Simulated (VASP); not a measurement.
Mg$_{2}$Ge (strained antifluorite): a PBE single-point calculation in VASP

INCAR

```
ISMEAR = -1
IBRION = -1
GGA = PE
EDIFF = 1E-7
LWAVE = .FALSE.
NSW = 0
SIGMA = 0.02
LASPH = .TRUE.
ENCUT = 520
PREC = Accurate
NELM = 120
LREAL = .FALSE.
LCHARG = .FALSE.
ISIF = 2
NBANDS = 16
```

KPOINTS

```
KPOINTS created by Atomic Simulation Environment
0
Gamma
8 8 8
0 0 0
```

KPOINTS_OPT

```
special points
7
Reciprocal
0.0000000000 0.0000000000 0.0000000000 1
0.5000000000 0.0000000000 0.5000000000 1
0.6250000000 0.2500000000 0.6250000000 1
0.3750000000 0.3750000000 0.7500000000 1
0.5000000000 0.5000000000 0.5000000000 1
0.5000000000 0.2500000000 0.7500000000 1
0.5000000000 0.5000000000 0.0000000000 1
```

POSCAR

```
Ge Mg
 1.0000000000000000
     0.0000000000000000    3.1831012374999998    3.0557771880000000
     3.1831012374999998    0.0000000000000000    3.0557771880000000
     3.1831012374999998    3.1831012374999998    0.0000000000000000
 Ge  Mg
   1   2
Cartesian
  0.0000000000000000  0.0000000000000000  0.0000000000000000
  1.5915506187499997  1.5915506187499997  1.5278885940000000
  4.7746518562499984  4.7746518562499984  4.5836657819999997
```

VASP ran with the recommended PBE PAW datasets (18 valence electrons in the cell).

Command

```
mpirun -np 1 vasp_std
```

From OUTCAR

```
k-points           NKPTS =     59   k-points in BZ     NKDIM =     59   number of bands    NBANDS=     16

   NELECT =      18.0000    total number of electrons

   dimension x,y,z NGX =    36 NGY =   36 NGZ =   36
   dimension x,y,z NGXF=    72 NGYF=   72 NGZF=   72

  energy-cutoff  :      520.00
  volume of cell :       61.92
      direct lattice vectors                 reciprocal lattice vectors
     0.000000000  3.183101237  3.055777188    -0.157079515  0.157079515  0.163624495
     3.183101237  0.000000000  3.055777188     0.157079515 -0.157079515  0.163624495
     3.183101237  3.183101237  0.000000000     0.157079515  0.157079515 -0.163624495

 k-points in reciprocal lattice and weights: KPOINTS created by Atomic Simulation Env
   0.00000000  0.00000000  0.00000000       0.002
   0.12500000  0.00000000  0.00000000       0.016
   0.25000000  0.00000000  0.00000000       0.016
   0.37500000  0.00000000  0.00000000       0.016
   0.50000000  0.00000000  0.00000000       0.008
   0.12500000  0.12500000  0.00000000       0.004
   0.25000000  0.12500000  0.00000000       0.016
   0.37500000  0.12500000  0.00000000       0.016
   ...

 E-fermi :   3.8863

 k-point     1 :       0.0000    0.0000    0.0000
  band No.  band energies     occupation
      1     -19.8537      2.00000
      2     -19.8471      2.00000
      3     -19.8471      2.00000
      4     -19.8328      2.00000
      5     -19.8252      2.00000
      6      -6.1334      2.00000
      7       3.7701      1.99403
      8       3.7701      1.99403
      9       3.9473      0.09057
     10       5.1352      0.00000
     11       6.6037      0.00000
     12       6.8434      0.00000
     13       6.8434      0.00000
     14       9.7589      0.00000
     15      10.2722      0.00000
     16      10.4482      0.00000

 k-point     2 :       0.1250    0.0000    0.0000
  band No.  band energies     occupation
      1     -19.8536      2.00000
      2     -19.8470      2.00000
      3     -19.8469      2.00000
      4     -19.8327      2.00000
      5     -19.8252      2.00000
      6      -5.9966      2.00000
      7       2.4834      2.00000
      8       3.5939      2.00000
      9       3.7447      1.99832
     10       5.6851      0.00000
     11       6.9376      0.00000
     12       7.1086      0.00000
     13       7.3523      0.00000
     14       9.0233      0.00000
     15       9.3776      0.00000
     16      10.6414      0.00000

 k-point     3 :       0.2500    0.0000    0.0000
  band No.  band energies     occupation
      1     -19.8533      2.00000
      2     -19.8467      2.00000
      3     -19.8464      2.00000
      4     -19.8325      2.00000
      5     -19.8252      2.00000
      6      -5.6124      2.00000
      7       0.7662      2.00000
      8       3.2685      2.00000
      9       3.4780      2.00000
     10       5.4104      0.00000
     11       7.0938      0.00000
     12       7.2651      0.00000
     13       8.8480      0.00000
     14       9.1628      0.00000
     15       9.2493      0.00000
     16      10.0890      0.00000

 k-point     4 :       0.3750    0.0000    0.0000
  band No.  band energies     occupation
      1     -19.8531      2.00000
      2     -19.8464      2.00000
      3     -19.8460      2.00000
      4     -19.8323      2.00000
      5     -19.8251      2.00000
      6      -5.0998      2.00000
      7      -0.6010      2.00000
      8       3.0221      2.00000
      9       3.2835      2.00000
     10       5.1042      0.00000
     11       6.6802      0.00000
     12       7.0014      0.00000
     13       8.9821      0.00000
     14      10.3390      0.00000
     15      10.7056      0.00000
     16      11.2978      0.00000

 k-point     5 :       0.5000    0.0000    0.0000
  band No.  band energies     occupation
      1     -19.8530      2.00000
      2     -19.8463      2.00000
      3     -19.8458      2.00000
      4     -19.8323      2.00000
      5     -19.8251      2.00000
      6      -4.8128      2.00000
      7      -1.1792      2.00000
      8       2.9347      2.00000
      9       3.2164      2.00000
     10       4.9926      0.00000
     11       6.5073      0.00000
     12       6.8504      0.00000
     13       8.8035      0.00000
     14      11.8054      0.00000
     15      12.3822      0.00000
     16      12.6578      0.00000

 k-point     6 :       0.1250    0.1250    0.0000
  band No.  band energies     occupation
      1     -19.8539      2.00000
      2     -19.8467      2.00000
      3     -19.8467      2.00000
      4     -19.8325      2.00000
      5     -19.8253      2.00000
      6      -5.9421      2.00000
      7       2.6812      2.00000
      8       3.2215      2.00000
      9       3.2215      2.00000
     10       6.0139      0.00000
     11       6.4189      0.00000
     12       7.6464      0.00000
     13       7.6464      0.00000
     14       8.7177      0.00000
     15       9.9958      0.00000
     16      11.2037      0.00000

 k-point     7 :       0.2500    0.1250    0.0000
  band No.  band energies     occupation
      1     -19.8540      2.00000
      2     -19.8463      2.00000
      3     -19.8462      2.00000
      4     -19.8323      2.00000
      5     -19.8254      2.00000
      6      -5.6313      2.00000
      7       1.2821      2.00000
      8       2.8341      2.00000
      9       2.9986      2.00000
     10       5.8756      0.00000
     11       6.6684      0.00000
     12       7.6147      0.00000
     13       7.9939      0.00000
     14       9.4714      0.00000
     15      10.1138      0.00000
     16      10.9021      0.00000

 k-point     8 :       0.3750    0.1250    0.0000
  band No.  band energies     occupation
      1     -19.8537      2.00000
      2     -19.8460      2.00000
      3     -19.8457      2.00000
      4     -19.8321      2.00000
      5     -19.8254      2.00000
      6      -5.1468      2.00000
      7      -0.1400      2.00000
      8       2.6222      2.00000
      9       2.6299      2.00000
     10       5.5744      0.00000
     11       7.0929      0.00000
     12       7.5509      0.00000
     13       7.7387      0.00000
     14      10.2235      0.00000
     15      11.3777      0.00000
     16      11.6469      0.00000

 k-point     9 :       0.5000    0.1250    0.0000
  band No.  band energies     occupation
      1     -19.8533      2.00000
      2     -19.8460      2.00000
      3     -19.8455      2.00000
      4     -19.8321      2.00000
      5     -19.8253      2.00000
      6      -4.7526      2.00000
      7      -0.9804      2.00000
      8       2.3141      2.00000
      9       2.6382      2.00000
     10       5.3978      0.00000
     11       6.8406      0.00000
     12       7.1282      0.00000
     13       9.2506      0.00000
     14      10.2621      0.00000
     15      12.2335      0.00000
     16      12.7195      0.00000

 k-point    10 :      -0.3750    0.1250    0.0000
  band No.  band energies     occupation
      1     -19.8530      2.00000
      2     -19.8463      2.00000
      3     -19.8457      2.00000
      4     -19.8323      2.00000
      5     -19.8251      2.00000
      6      -4.8704      2.00000
      7      -0.7625      2.00000
      8       2.1721      2.00000
      9       2.8719      2.00000
     10       5.5308      0.00000
     11       6.8422      0.00000
     12       6.9964      0.00000
     13       9.7204      0.00000
     14      10.2510      0.00000
     15      11.2075      0.00000
     16      11.6705      0.00000

 k-point    11 :      -0.2500    0.1250    0.0000
  band No.  band energies     occupation
      1     -19.8529      2.00000
      2     -19.8468      2.00000
      3     -19.8462      2.00000
      4     -19.8326      2.00000
      5     -19.8250      2.00000
      6      -5.3518      2.00000
      7       0.3296      2.00000
      8       2.2866      2.00000
      9       3.2550      2.00000
     10       5.8948      0.00000
     11       7.1444      0.00000
     12       7.1897      0.00000
     13       8.5516      0.00000
     14       8.6211      0.00000
     15      11.1844      0.00000
     16      11.4095      0.00000

 k-point    12 :      -0.1250    0.1250    0.0000
  band No.  band energies     occupation
      1     -19.8532      2.00000
      2     -19.8470      2.00000
      3     -19.8467      2.00000
      4     -19.8327      2.00000
      5     -19.8250      2.00000
      6      -5.7843      2.00000
      7       1.6376      2.00000
      8       2.8372      2.00000
      9       3.6035      2.00000
     10       6.1182      0.00000
     11       7.2371      0.00000
     12       7.2377      0.00000
     13       7.7725      0.00000
     14       8.1079      0.00000
     15       9.6183      0.00000
     16      11.8215      0.00000

 ...

  Total        0.9241386      0.9241386      2.3848063      0.0000000     -0.0000000      0.0000000
  in kB       23.9108555     23.9108555     61.7036865      0.0000000     -0.0000000      0.0000000
  external PRESSURE =      36.5084658 kB  Pullay stress =       0.0000000 kB

 POSITION                                       TOTAL-FORCE (eV/Angst)
 -----------------------------------------------------------------------------------
      0.00000      0.00000      0.00000         0.000000      0.000000      0.000000
      1.59155      1.59155      1.52789         0.000000      0.000000      0.000000
      4.77465      4.77465      4.58367        -0.000000     -0.000000     -0.000000
 -----------------------------------------------------------------------------------
    total drift:                               -0.000000      0.000000      0.000000

  FREE ENERGIE OF THE ION-ELECTRON SYSTEM (eV)
  ---------------------------------------------------
  free  energy   TOTEN  =        -8.2935949295 eV

  energy  without entropy=       -8.2935491826  energy(sigma->0) =       -8.29357206
```

```yaml
gap_between_bands_v_and_c: "-0.13 eV (bands overlap: a metal)"
least_direct_gap: 1.19 eV
pressure: 3.7 GPa
```

Band v is the last that the valence electrons fill when counted band by band, and c is the next.

The run took about 57 s on one core of a shared host (Intel Xeon Platinum 8488C) and held 0.25 GiB at most.
